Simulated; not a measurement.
**RuN: what relativity and spin–orbit coupling change**

```yaml
crystal:
  lattice:
    - [0.00000, 2.15263, 2.15263]
    - [2.15263, 0.00000, 2.15263]
    - [2.15263, 2.15263, 0.00000]
  atoms:
    - { symbol: Ru, position: [0.00000, 0.00000, 0.00000] }
    - { symbol: N, position: [0.50000, 0.50000, 0.50000] }
```

Atom numbers follow the list: Ru1, N2.

The cell was built from the rocksalt type and relaxed in the same program, and has space group Fm-3m; it needn't be a known or the stable phase.

Spin polarisation is left out, and whether a magnetic state lies lower isn't shown here.

One fixed cell is solved with PBE by all-electron LAPW under different relativistic treatments. Pressure is positive in compression.

Numerical set-up: a Γ-centred 14×14×14 k mesh, Fermi–Dirac smearing of 0.08 eV, basis error target 0.5 meV/atom, no spin polarisation.

| setting | P (GPa) |
| --- | --- |
| scalar-relativistic | -0.07 |
| non-relativistic | ? |
| with spin–orbit coupling | ? |
| scalar-relativistic, inner shells corrected to Dirac | -0.05 |

Task: What belongs in the row "with spin–orbit coupling", column "P (GPa)"?

Result: 0.38.

Task: Fill in "P (GPa)" for the row "non-relativistic".

Result: 5.08.

Time and hardware: 4 timed runs behind this (inputs of 2 atoms) took 21 s to 7 min of wall time each, on one thread (processor not recorded). The program was a development build.
